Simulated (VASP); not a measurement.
Runs of VASP 6.6.1 on BeSe. All rows change the cell; the cell of one of them follows. It takes space group F-43m (No. 216, cubic). Conventional cell: a = 5.061 Å, b = 5.061 Å, c = 5.061 Å, α = 90.00°, β = 90.00°, γ = 90.00°. Be (site symmetry -43m) has 4 Se at 2.19 Å as nearest neighbours. Se (site symmetry -43m) is surrounded by 4 Be at 2.19 Å. The cell was built by a generator and needn't be a form met in nature.

| level | cell | k mesh | smearing | exchange at q = 0 | grid for exact exchange (PRECFOCK) | screening parameter | gap on the mesh (eV) | pressure (GPa) |
| --- | --- | --- | --- | --- | --- | --- | --- | --- |
| PBE | hydrostatic strain -1.9% | 8 × 8 × 8 | fermi-dirac 0.02 eV | - | - | - | 2.51 | (a) |
| r2SCAN | hydrostatic strain -1.9% | 8 × 8 × 8 | gaussian 0.01 eV | - | - | - | 2.99 | 5.7 |
| PBE | biaxial_xy strain +3.3% | 8 × 8 × 8 | fermi-dirac 0.02 eV | - | - | - | 2.54 | (c) |
| HSE06 | hydrostatic strain -1.9% | 6 × 6 × 6 | gaussian 0.01 eV | truncated | Normal | 0.2079 1/A | (b) | 4.4 |

Alike in all rows: task single point; potentials or basis VASP PAW PBE potentials, release 64 (Be, Se); no spin polarisation; cutoff (eV) 520.

Fill in the values left out.

(a) 6.1; (b) 3.36; (c) -3.6.

Caveats: the PAW data sets were made with another functional, which shifts forces and pressure a little (some runs).

A k mesh can miss the band edges, and the runs leave out spin-orbit coupling on Se.

Wall times with 2 atoms in the input: PBE single point (2 runs), 6.6 to 10 s each; r2SCAN single point, 24 s; HSE06 single point, 6.2 min. They ran on one MPI rank of Intel Xeon 6975P-C (Granite Rapids). Launch command: `mpirun -np 1 vasp_std > vasp.out`. Each time covers all that its run computed. The hosts were shared, so the times are rough.
